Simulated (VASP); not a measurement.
# TaC in VASP: single point with PBE+D3(BJ)

Aim: the single point of TaC with PBE+D3(BJ).

Everything below comes from runs of VASP 6.6.1. Logs are shortened: lines on timing, memory, paths and dates and some standing lists are left out, and cuts for length are marked.

## 1. Starting point

The cell holds a slab with vacuum, 8 atoms: a = 3.143 Å, b = 3.143 Å, c = 25.595 Å, α = 90.00°, β = 90.00°, γ = 90.00°.

The cell was built by a generator and needn't be a form met in nature.

## 2. Single point, PBE+D3(BJ)

Contents of INCAR:

```
SYSTEM = TaC
PREC     = Accurate       ! precision mode
ENCUT    = 520            ! plane-wave cutoff, eV
EDIFF    = 1E-6           ! SCF threshold, eV
ISMEAR   = 1              ! smearing method
SIGMA    = 0.1            ! smearing width, eV
LREAL    = .False.        ! projectors in reciprocal space
LASPH    = .True.         ! aspherical terms in the spheres
NELM     = 100            ! most SCF steps
ALGO     = Fast           ! electronic algorithm
ISIF     = 2              ! what is computed and relaxed
LWAVE    = .False.        ! write WAVECAR
LCHARG   = .False.        ! write CHGCAR
LDIPOL   = .True.       
IDIPOL   = 3            
DIPOL    = 0.5 0.5 0.363
GGA      = PE             ! functional
IVDW     = 12             ! dispersion correction
NBANDS   = 40             ! bands
```

Contents of KPOINTS:

```
Automatic mesh
0
Gamma
  10 10 1
  0 0 0
```

Contents of POSCAR:

```
TaC
1.0
    3.1426988119      0.0000000000      0.0000000000
    0.0000000000      3.1426988119      0.0000000000
    0.0000000000      0.0000000000     25.5949642280
Ta C
4 4
Direct
    0.0000000000      0.0000000000      0.2344211129
    0.5000000000      0.5000000000      0.3196303917
    0.0000000000      0.0000000000      0.4061109897
    0.5000000000      0.5000000000      0.4942578261
    0.5000000000      0.5000000000      0.2344211129
    0.0000000000      0.0000000000      0.3175615886
    0.5000000000      0.5000000000      0.4069314511
    0.0000000000      0.0000000000      0.4900093435
```

Potentials or basis: VASP PAW PBE potentials, release 64 (Ta_pv, C).

Run with:

```console
$ cat potpaw_PBE.64/Ta_pv/POTCAR potpaw_PBE.64/C/POTCAR > POTCAR
$ mpirun -np 1 vasp_std > vasp.out
```

OUTCAR:

```text
SYSTEM = TaC
   PREC = Accurate
   ENCUT = 520
   EDIFF = 1E-6
   ISMEAR = 1
   LREAL = .False.
   LASPH = .True.
   NELM = 100
   ISIF = 2
   GGA = PE
   IVDW = 12
 IVDW          = 12

 ion  position               nearest neighbor table
   1  0.000  0.000  0.234-   6 2.13   5 2.22   5 2.22   5 2.22   5 2.22   2 3.11   2 3.11   2 3.11
                             2 3.11
   2  0.500  0.500  0.320-   5 2.18   6 2.22   6 2.22   6 2.22   6 2.22   7 2.23   1 3.11   1 3.11
                             1 3.11   1 3.11   3 3.14   3 3.14   3 3.14   3 3.14
   3  0.000  0.000  0.406-   8 2.15   7 2.22   7 2.22   7 2.22   7 2.22   6 2.27   2 3.14   2 3.14
                             2 3.14   2 3.14   4 3.17   4 3.17   4 3.17   4 3.17
   4  0.500  0.500  0.494-   8 2.22   8 2.22   8 2.22   8 2.22   7 2.24   3 3.17   3 3.17   3 3.17
                             3 3.17
   5  0.500  0.500  0.234-   2 2.18   1 2.22   1 2.22   1 2.22   1 2.22
   6  0.000  0.000  0.318-   1 2.13   2 2.22   2 2.22   2 2.22   2 2.22   3 2.27
   7  0.500  0.500  0.407-   3 2.22   3 2.22   3 2.22   3 2.22   2 2.23   4 2.24
   8  0.000  0.000  0.490-   3 2.15   4 2.22   4 2.22   4 2.22   4 2.22

  LATTYP: Found a simple tetragonal cell.
 ALAT       =     3.1426988119
 C/A-ratio  =     8.1442625463

  Lattice vectors:

 A1 = (   3.1426988119,   0.0000000000,   0.0000000000)
 A2 = (   0.0000000000,   3.1426988119,   0.0000000000)
 A3 = (   0.0000000000,   0.0000000000,  25.5949642280)

Analysis of symmetry for initial positions (statically):
=====================================================================
 Subroutine PRICEL returns:
 Original cell was already a primitive cell.

 Routine SETGRP: Setting up the symmetry group for a
 simple tetragonal supercell.

 Subroutine GETGRP returns: Found  8 space group operations
 (whereof  8 operations were pure point group operations)
 out of a pool of 16 trial point group operations.

The static configuration has the point symmetry C_4v.

Analysis of symmetry for dynamics (positions and initial velocities):
=====================================================================
 Subroutine PRICEL returns:
 Original cell was already a primitive cell.

 Routine SETGRP: Setting up the symmetry group for a
 simple tetragonal supercell.

 Subroutine GETGRP returns: Found  8 space group operations
 (whereof  8 operations were pure point group operations)
 out of a pool of 16 trial point group operations.

The dynamic configuration has the point symmetry C_4v.

 Subroutine INISYM returns: Found  8 space group operations
[... 120 lines left out ...]
   ISMEAR =     1;   SIGMA  =   0.10  broadening in eV -4-tet -1-fermi 0-gaus
   EFERMI_NEDOS =   21; number of points for ismear=-14 and -15
   IALGO  =     68    algorithm
   IMIX   =      4    mixing-type and parameters
     AMIX     =   0.40;   BMIX     =  1.00
     AMIX_MAG =   1.60;   BMIX_MAG =  1.00
  volume/ion in A,a.u.               =      31.60       213.24
  Fermi-wavevector in a.u.,A,eV,Ry     =   1.013612  1.915450 13.978762  1.027410
  Thomas-Fermi vector in A             =   2.146791
   LORBIT       =      0    0 simple, 1 ext, 2 COOP (PROOUT), +10 PAW based schemes
   GGA     = PE    functional components
   LHFCALC =     F    Hartree Fock is set to
   AEXX    =    0.0000 exact exchange contribution
   IVDW    =    12    specifies the selected vdW correction
   LEPSILON=     F    determine dielectric tensor
   LRPA    =     F    only Hartree local field effects (RPA)
 non-spin polarized calculation
 RMM-DIIS sequential band-by-band and
 Methfessel and Paxton  Order N= 1 SIGMA  =   0.10
  energy-cutoff  :      520.00
  volume of cell :      252.79
 maximum number of plane-waves:      6888
 NGX is ok and might be reduce to    24
   NGX = 11   NGY = 11   NGZ = 95

 dipolmoment           0.000000      0.000000     -0.021647 electrons x Angstroem

 number of electron      59.9999995 magnetization

 dipolmoment           0.000000      0.000000      0.002851 electrons x Angstroem

 Free energy of the ion-electron system (eV)
  ---------------------------------------------------
  ext. energy  EPLUGINS =         0.00000000
  ---------------------------------------------------
  free energy    TOTEN  =       -86.25944516 eV

  energy without entropy =      -86.25998053  energy(sigma->0) =      -86.25962362

 E-fermi :   0.7800     XC(G=0):  -5.4209

 val. band max:        0.7436252067   @ k =   0.3000   0.3000   0.0000
 cond. band min:       0.8155315386   @ k =   0.1000   0.0000   0.0000
 fundamental gap:      0.0719063319
 Fermi energy:         0.7800360132

 k-point     1 :       0.0000    0.0000    0.0000
  band No.  band energies     occupation
      1     -34.8961      2.00000
      2     -34.7952      2.00000
      3     -34.5710      2.00000
      4     -34.4784      2.00000
      5     -34.4784      2.00000
      6     -34.3829      2.00000
[... 892 lines left out ...]
     39       4.9579      0.00000
     40       5.2223      0.00000

------------------------ aborting loop because EDIFF is reached ----------------------------------------

 vacuum level on the upper side and lower side of the slab       (xc-potential included)        -0.133        -0.193

 Edisp (eV)   -2.70543

 E8    (eV) :    -1.3074

  FORCE on cell =-STRESS in cart. coord.  units (eV):
  Direction    XX          YY          ZZ          XY          YZ          ZX
  --------------------------------------------------------------------------------------
  -------------------------------------------------------------------------------------
  Total      -4.29818    -4.29818    -1.63236     0.00000     0.00000     0.00000
  in kB     -27.24178   -27.24178   -10.34585     0.00000     0.00000     0.00000
  external pressure =      -21.61 kB  Pullay stress =        0.00 kB

 VOLUME and BASIS-vectors are now :
 -----------------------------------------------------------------------------
  energy-cutoff  :      520.00
  volume of cell :      252.79
      direct lattice vectors                 reciprocal lattice vectors
     3.142698812  0.000000000  0.000000000     0.318197848  0.000000000  0.000000000
     0.000000000  3.142698812  0.000000000     0.000000000  0.318197848  0.000000000
     0.000000000  0.000000000 25.594964228     0.000000000  0.000000000  0.039070185

 POSITION                                       TOTAL-FORCE (eV/Angst)
 -----------------------------------------------------------------------------------
      0.00000      0.00000      6.00000        -0.000000      0.000000      1.476433
      1.57135      1.57135      8.18093        -0.000000     -0.000000      0.418211
      0.00000      0.00000     10.39440        -0.000000      0.000000     -0.571533
      1.57135      1.57135     12.65051        -0.000000     -0.000000     -2.912789
      1.57135      1.57135      6.00000         0.000000      0.000000     -1.585355
      0.00000      0.00000      8.12798        -0.000000      0.000000     -0.189795
      1.57135      1.57135     10.41540        -0.000000      0.000000      1.043169
      0.00000      0.00000     12.54177        -0.000000      0.000000      2.321659
 -----------------------------------------------------------------------------------
    total drift:                                0.000000     -0.000000     -0.000191

  FREE ENERGIE OF THE ION-ELECTRON SYSTEM (eV)
  ---------------------------------------------------
  free  energy   TOTEN  =       -88.9648751689 eV

  energy  without entropy=      -88.9654105381  energy(sigma->0) =      -88.96505363

 vacuum level on the upper side and lower side of the slab         4.069         4.003
```

OSZICAR:

```text
N       E                     dE             d eps       ncg     rms          rms(c)
DAV:   1     0.477410117004E+03    0.47741E+03   -0.32585E+04  2048   0.132E+03
DAV:   2    -0.675773056887E+02   -0.54499E+03   -0.53179E+03  2048   0.351E+02
DAV:   3    -0.101040599500E+03   -0.33463E+02   -0.32741E+02  2080   0.783E+01
[... 20 lines left out ...]
RMM:  24    -0.862594345176E+02   -0.47063E-05   -0.85746E-07  1211   0.173E-03    0.644E-04
RMM:  25    -0.862594375715E+02   -0.30539E-05   -0.72932E-07  1075   0.141E-03    0.385E-04
RMM:  26    -0.862594411717E+02   -0.36002E-05   -0.18638E-07   873   0.104E-03    0.239E-04
RMM:  27    -0.862594446585E+02   -0.34867E-05   -0.26285E-07   827   0.101E-03    0.138E-04
RMM:  28    -0.862594451642E+02   -0.50573E-06   -0.42615E-08   741   0.901E-04
   1 F= -.88964875E+02 E0= -.88965054E+02  d E =0.535369E-03
```

stdout:

```text
POSCAR found type information on POSCAR TaC
 POSCAR found :  2 types and       8 ions
 scaLAPACK will be used
 LDA part: xc-table for (Slater+PW92), standard interpolation
 POSCAR, INCAR and KPOINTS ok, starting setup
 FFT: planning ... GRIDC
 FFT: planning ... GRID_SOFT
 FFT: planning ... GRID
 WAVECAR not read
 entering main loop
```

Wall time 19 min (1 thread of AMD EPYC 7R43 (Zen 3), shared host); peak memory 0.39 GiB.

Results:

```
Free energy                : -88.9649 eV
Largest force              : 2.913 eV/Å
Band gap on the k mesh     : none (metal or under the smearing width)
Dispersion energy per atom : -0.338 eV
```

Forces on the atoms (eV/Å):
```
Ta   0.000  0.000  1.476
Ta   0.000  0.000  0.418
Ta   0.000  0.000 -0.572
Ta   0.000  0.000 -2.913
C    0.000  0.000 -1.585
C    0.000  0.000 -0.190
C    0.000  0.000  1.043
C    0.000  0.000  2.322
```
